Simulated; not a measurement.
CaHg from its elements: all-electron against pseudopotential results

```xyz
2
Lattice="3.8019 0.0000 0.0000 0.0000 3.8019 0.0000 0.0000 0.0000 3.8019" Properties=species:S:1:pos:R:3 pbc="T T T"
Ca    0.0000    0.0000    0.0000
Hg    1.9010    1.9010    1.9010
```

The cell comes from a relaxation on PAW files under the same functional, begun from a database entry that needn't be the ground state.

Computed with an electronic-structure code; functional PBE, scalar-relativistic. Settings: a Γ-centred 11×11×11 k mesh, Fermi–Dirac smearing of 0.05 eV, no spin polarisation. Methods: LAPW: all electrons, basis error target 0.5 meV/atom; PAW: frozen-core files, cutoff 420 eV.

The elements are taken as Ca fcc, Hg alpha-Hg, each relaxed on PAW files under the same functional and computed by the same method as the compound; zero-point and thermal terms are left out.

Spin–orbit coupling is left out, which matters for the heavy atoms.

**Question.** Give the formation energy by each method, with the residual pressure at this cell and the LAPW gap.

**Answer.** 

```json
{"method": "LAPW", "ΔE(formation) (eV/atom)": "-0.560", "P at this cell (GPa)": "0.00", "gap (eV)": "0.00"}
{"method": "PAW", "ΔE(formation) (eV/atom)": "-0.560", "P at this cell (GPa)": "0.01", "gap (eV)": "–"}
```

**Question.** Give the LAPW value for one formula unit in kJ/mol.

**Answer.** -0.560 eV/atom × 2 atoms × 96.485 kJ/(mol·eV) = -108.1 kJ/mol, at zero temperature and without zero-point motion.

Time and hardware: of two timed runs behind this (inputs of 2 atoms), the shorter took 4.8 s of wall time and the longer 23 s, on one thread of Arm Neoverse V2. Launch command: `dft run input.yaml --threads 1 --pin off --max-ram 2048MiB --backend cpu --events-out ev --progress --plain --runs-dir out`. The hosts were shared, so the times are rough. The program was a development build.
